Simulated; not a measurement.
## What DFT gives for Rb$_{2}$PdCl$_{6}$

```
Pd Rb Cl
1.0
     0.00000    5.01234    5.01234
     5.01234    0.00000    5.01234
     5.01234    5.01234    0.00000
Pd Rb Cl
1 2 6
Direct
  0.00000 0.00000 0.00000
  0.25000 0.25000 0.25000
  0.75000 0.75000 0.75000
  0.76500 0.23500 0.23500
  0.23500 0.76500 0.23500
  0.23500 0.76500 0.76500
  0.76500 0.23500 0.76500
  0.23500 0.23500 0.76500
  0.76500 0.76500 0.23500
```

The numbers come from plane-wave PAW DFT: r2SCAN, no spin polarisation, 500 eV, 6×6×6 Γ-centred k points, fermi-dirac occupations (width 0.1235 eV). Nothing was relaxed.

How is the charge shared?

Bader charges in e: Rb +0.89, Pd +1.04, Cl -0.47. In the mean Pd gives up most and Cl takes most.

What is the character of the valence top and the conduction bottom?

Within 0.7 eV of the edges, the states project mainly on Cl p (90 %) below the gap and on Cl p (62 %) and Pd d (34 %) above it.

What do density and ELF say about some of the short contacts?

Pd–Cl at 2.36 Å: least valence density 0.58 e/Å³ and ELF 0.28 there. Rb–Cl at 3.55 Å: least valence density 0.05 e/Å³ and ELF 0.02 there, a closed-shell (ionic or weak) contact. Both are smooth PAW fields, read partly inside the augmentation spheres.

Is the cell too large or too small?

The pressure is -1.0 GPa (compression positive), so with the atoms held at these fractions the cell would first shrink.

Metal or insulator? Give the gap.

The gap is 1.36 eV, indirect (the least direct gap found is 1.38 eV).

Origin: a known structure type with other elements, at an estimated volume, so it need not be a known compound.

Run time: the run behind this (9 atoms in its input) took 1.7 min of wall time on one thread (processor not recorded). The program was a development build.
